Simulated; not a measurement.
PSb as a buckled honeycomb monolayer was relaxed with 3 functionals in a PAW code, cell and atoms free, the symmetry of the start kept (meshes: PBE 12×12×1, r2SCAN 12×12×1, PBEsol 12×12×1). No spin polarisation and no zero-point or thermal motion; the cell was built from a prototype and may be hypothetical.

The r2SCAN result:
```xyz
2
Lattice="3.7146 0.0000 0.0000 -1.8573 3.2170 0.0000 0.0000 0.0000 26.4897" Properties=species:S:1:pos:R:3 pbc="T T F"
P     0.0000    2.1446    8.4651
Sb    1.8573    1.0723    9.8798
```
The sheet repeats along a and b alone.

The sheet's in-plane cell has a = 3.715 Å, b = 3.715 Å (γ = 120.0°), and its outermost atoms lie 1.41 Å apart along the normal. Around P lie 3 Sb at 2.57 Å; around Sb lie 3 P at 2.57 Å.

Q: Order the functionals by the relaxed area, smallest first.
A. PBE
B. PBEsol
C. r2SCAN

A: B (5.84 Å²/atom), C (5.97 Å²/atom), A (6.03 Å²/atom).

Q: What lattice does PBE give?

A: a = 3.733 Å; the area differs by +1.0 % from r2SCAN's. P is surrounded by 3 Sb at 2.59 Å; Sb is surrounded by 3 P at 2.59 Å.

Q: How does the cell change with PBEsol?

A: a = 3.673 Å; the area differs by -2.2 % from r2SCAN's. P is surrounded by 3 Sb at 2.56 Å; Sb is surrounded by 3 P at 2.56 Å.

Q: Held at the r2SCAN cell, what mean stress does PBE find, and does its sign point to its own minimum?

A: Yes. PBE +0.53 N/m, and its relaxed area is +1.0 % from r2SCAN's. Compression counts positive, so a positive stress asks for a larger cell.
